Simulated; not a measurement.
**TiB2 (AlB2 type): a single-point run**

Wanted: a converged single-point run for TiB2 (AlB2 type), and a check of what comes out. The structure is shown as the input types it.

Program: an electronic-structure code. Level of theory: DFT, LDA, all-electron LAPW, scalar-relativistic. These are calculated values, not measurements.

## 1. The starting structure

It takes space group P6/mmm (No. 191, hexagonal). Conventional cell: a = 2.883 Å, b = 2.883 Å, c = 2.999 Å, α = 90.00°, β = 90.00°, γ = 120.00°. Around Ti (site symmetry 6/mmm) lie 12 B at 2.24 Å. B (site symmetry -6m2) is surrounded by 3 B at 1.66 Å and 6 Ti at 2.24 Å.

Structure file:

```
CELL_PARAMETERS angstrom
2.88305 0.00000 0.00000
-1.44152 2.49679 0.00000
0.00000 0.00000 2.99865
ATOMIC_POSITIONS crystal
Ti 0.00000 0.00000 0.00000
B 0.33333 0.66667 0.50000
B 0.66667 0.33333 0.50000
```

## 2. Input and run

The input, input.yaml:

```yaml
crystal:
  lattice:
    - [2.8830486644, 0.0, 0.0]
    - [-1.4415243322, 2.4967933837, 0.0]
    - [0.0, 0.0, 2.9986484941]
  atoms:
    - { symbol: Ti, position: [0.0, 0.0, 0.0] }
    - { symbol: B, position: [0.3333333333, 0.6666666667, 0.5] }
    - { symbol: B, position: [0.6666666667, 0.3333333333, 0.5] }
kpoints:
  mp_grid: { grid: [11, 11, 9] }
scf:
  occupations: { method: fermi_dirac, width: 0.1 }
  mixing: { algorithm: anderson, beta: 0.005, ndim: 1 }
  max_iter: 75
hamiltonian:
  xc: lda
  pseudopotentials: { kind: all_electron, lapw: { basis_error: 0.001 } }
output:
  forces: true
  stress: true
  eigenvalues: true
  populations: true
```

The run is started by

```console
$ dft run input.yaml --threads 1 --pin off --max-ram 3072MiB --backend cpu --events-out ev --progress --plain --runs-dir out
```

What happens when this is run?

The run converged and reported no error. It gives a pressure of 45 GPa, which is large; a structure far from rest gives such values too, whatever the setting.

The suspect setting: scf.mixing.algorithm is anderson; scf.mixing.beta is 0.005; scf.mixing.ndim is 1. What could go wrong: mixing too weak. The residual crept for many cycles and then fell at once, which so weak a step can't do by itself: the program changed its mixing. Several mixing settings were changed at once, so this run can't tell how much each is to blame.

To check: delete scf.mixing.algorithm, scf.mixing.beta and scf.mixing.ndim (the default then holds).

Run times: of two timed runs behind this (inputs of 3 atoms), the shorter needed 4 s of wall time and the longer 16 s, on one thread of AMD EPYC 9R45 (Zen 5). The hosts were shared with other jobs. The program was a development build.
